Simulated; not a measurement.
## Relaxing an invented GePt3 structure

All numbers below come from DFT PBE, scalar-relativistic, plane waves, PAW. Cutoff 420 eV, Gaussian smearing, Γ-centred meshes. Cell and atoms relax first on a coarse mesh and then on a finer one. In between, the cell is made exact in the group found at 0.06 Å. In metals the finer mesh still leaves noise of several meV/atom or more. The steps can't lower the symmetry of their start. No spin polarisation.

A trial structure of GePt3 was built thus: random cell by space group and Wyckoff sites (R-3m, No. 166). Its size is a rough estimate.

```
CELL_PARAMETERS angstrom
2.01438 1.16300 5.05326
-2.01438 1.16300 5.05326
0.00000 -2.32600 5.05326
ATOMIC_POSITIONS crystal
Ge 0.00000 0.00000 0.00000
Pt 0.78130 0.78130 0.78130
Pt 0.21870 0.21870 0.21870
Pt 0.50000 0.50000 0.50000
```

Formation energies are uncorrected and refer to the elements' standard structures at the same level.

Question: What does it relax into?

Answer: The symmetry stays R-3m (No. 166). The volume per atom shrinks by 8.9 %, from 17.8 to 16.2 Å³. The shortest distance goes from 2.46 Å (Pt–Pt) to 2.58 Å (Ge–Pt). The ratio c/a of the conventional cell changes by a factor of 0.77. The energy falls by about 0.59 eV/atom (the start's value is from the coarse mesh). Conventional cell: a = 4.269 Å, c = 12.299 Å. Ge has 6 Pt at 2.58 Å and 8 Pt at 3.21–3.33 Å; Pt on a site of symmetry 3m is surrounded by 3 Ge at 2.58 Å, 7 Pt at 2.78–2.90 Å and 1 Ge at 3.33 Å; Pt on a site of symmetry -3m is surrounded by 8 Pt at 2.78–2.82 Å and 6 Ge at 3.21 Å.

```
Ge Pt
1.0
     2.13469    1.23246    4.09971
    -2.13469    1.23246    4.09971
     0.00000   -2.46493    4.09971
Ge Pt
1 3
Direct
  0.00000 0.00000 0.00000
  0.72890 0.72890 0.72890
  0.27110 0.27110 0.27110
  0.50000 0.50000 0.50000
```

Question: How does it come out in energy, and is it a metal?

Answer: The formation energy is −0.10 eV/atom and the gap on the 12×12×12 mesh of the 4-atom cell is 0 eV (a metal).

It lies below the elements, which doesn't yet make it stable against other compounds or structures.

The last run used Gaussian smearing of 0.10 eV. Spin–orbit coupling, which can matter for Pt, is left out. Symmetry constrained the relaxation, so the result can be a saddle point. In all, the 3 runs took 84 s on 1 thread of Intel(R) Xeon(R) 6975P-C (Granite Rapids) (shared host).
